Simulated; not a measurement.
Bands of MnSe

```
CELL_PARAMETERS angstrom
0.00000 2.68966 2.68966
2.68966 0.00000 2.68966
2.68966 2.68966 0.00000
ATOMIC_POSITIONS crystal
Mn 0.00000 0.00000 0.00000
Se 0.50000 0.50000 0.50000
```

Atoms are numbered in the order listed.

The cell was built from the rocksalt type and relaxed in the same program, and has space group Fm-3m; it needn't be a known or the stable phase.

Other magnetic orders may lie lower; this is the state that the run reached.

Computed with DFT, PBE, all-electron LAPW, scalar-relativistic.

Settings: a Γ-centred 15×15×15 k mesh, Fermi–Dirac smearing of 0.05 eV, basis error target 0.25 meV/atom, spin-polarised from start moments Mn1 4 μB, ending with a cell moment of 4.60 μB.

Points in fractions of the reciprocal vectors of this cell: Γ (0, 0, 0), X (0.5, 0, 0.5), U (0.625, 0.25, 0.625), K (0.375, 0.375, 0.75), L (0.5, 0.5, 0.5), W (0.5, 0.25, 0.75). The path joins them by straight lines in the order Γ–X–U–K–Γ–L–W–X; legs that retrace an earlier one aren't tabulated. Energies are in eV from the Fermi level.

Question: Is there a gap?

Answer: none: bands cross the Fermi level, a metal.

Question: List the levels between -14 and 4.5 eV at the symmetry points.

Answer: 
Γ spin-up: -3.46 (×3), -3.37 (×2), -1.55 (×3), 1.23
Γ spin-down: -1.39 (×3), 0.15 (×3), 0.20 (×2), 2.22
X spin-up: -13.41, -5.90, -3.92, -3.36 (×2), -3.15, -2.90 (×2), -2.47, 0.28
X spin-down: -13.23, -5.59, -3.10 (×2), -0.88, 0.58, 1.23 (×2), 1.26, 1.86
U spin-up: -13.35, -5.58, -5.47, -4.39, -3.21, -2.97, -2.71, -2.44, -1.46, 2.03
U spin-down: -13.19, -5.17, -4.78, -3.24, 0.11, 1.11, 1.18, 1.26, 1.42, 3.52
K spin-up: -13.35, -5.58, -5.47, -4.39, -3.21, -2.97, -2.71, -2.44, -1.46, 2.03
K spin-down: -13.19, -5.17, -4.78, -3.24, 0.11, 1.11, 1.18, 1.26, 1.42, 3.52
L spin-up: -13.54, -7.05, -4.79 (×2), -3.02 (×2), -2.68, 0.47 (×2), 2.49
L spin-down: -13.41, -6.41, -3.21 (×2), 0.99 (×2), 1.17, 2.99, 3.04 (×2)
W spin-up: -13.32, -5.25 (×2), -5.08, -2.90, -2.79 (×2), -2.63, -2.28, 3.96
W spin-down: -13.16, -4.75 (×2), -4.13, 0.81 (×2), 0.89, 1.20, 1.23

Time and hardware: the run behind this (2 atoms in its input) took 47 s on one thread (processor not recorded). The program was a development build.
